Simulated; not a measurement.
The calculation used an electronic-structure code, DFT PBE, scalar-relativistic, plane waves, PAW, and for the lanthanide a 4f-in-core norm-conserving potential. All cells share a 770 eV cutoff and Γ-centred k meshes spaced at most about 0.3 Å⁻¹ (about 0.25 or finer for metals, 2π included). No spin polarisation.

Temperature and zero-point effects are left out.

Two relaxed structures of Sr4Er:

A.

```
Sr Er
1.0
     4.48531    2.58959    4.06882
    -4.48531    2.58959    4.06882
     0.00000   -5.17918    4.06882
Sr Er
4 1
Direct
  0.50000 0.50000 0.00000
  0.00000 0.50000 0.50000
  0.50000 0.00000 0.50000
  0.00000 0.00000 0.00000
  0.50000 0.50000 0.50000
```

B.

```
Sr Er
1.0
     6.56780    0.00000    0.00000
     0.00000    6.56780    0.00000
     0.00000    0.00000    6.56780
Sr Er
4 1
Cartesian
  1.9052 1.9052 1.9052
  4.6626 4.6626 1.9052
  1.9052 4.6626 4.6626
  4.6626 1.9052 4.6626
  0.0000 0.0000 0.0000
```

Question: Which would you expect to be lower, and how large is the difference?

Answer: A is lower, by 145 meV/atom. A has space group R-3m (No. 166), 56.7 Å³/atom and no gap on its mesh; B has space group P-43m (No. 215), 56.7 Å³/atom and no gap. Counting all near atoms (those within 1.25 times the shortest distance at each site; a plus sign parts nearer from farther groups; a slash parts the counts of unlike sites), A has Sr 2/12+6, Er 6 and B has Sr 1+3, Er 4. Even the lower one lies +0.60 eV/atom against the reference forms of the elements (uncorrected), so neither is stable at this level. Both come from invented guesses.

Cells relaxed within their symmetry can be saddle points.

The lanthanide is trivalent by construction, without f bands, f moments or other valences.
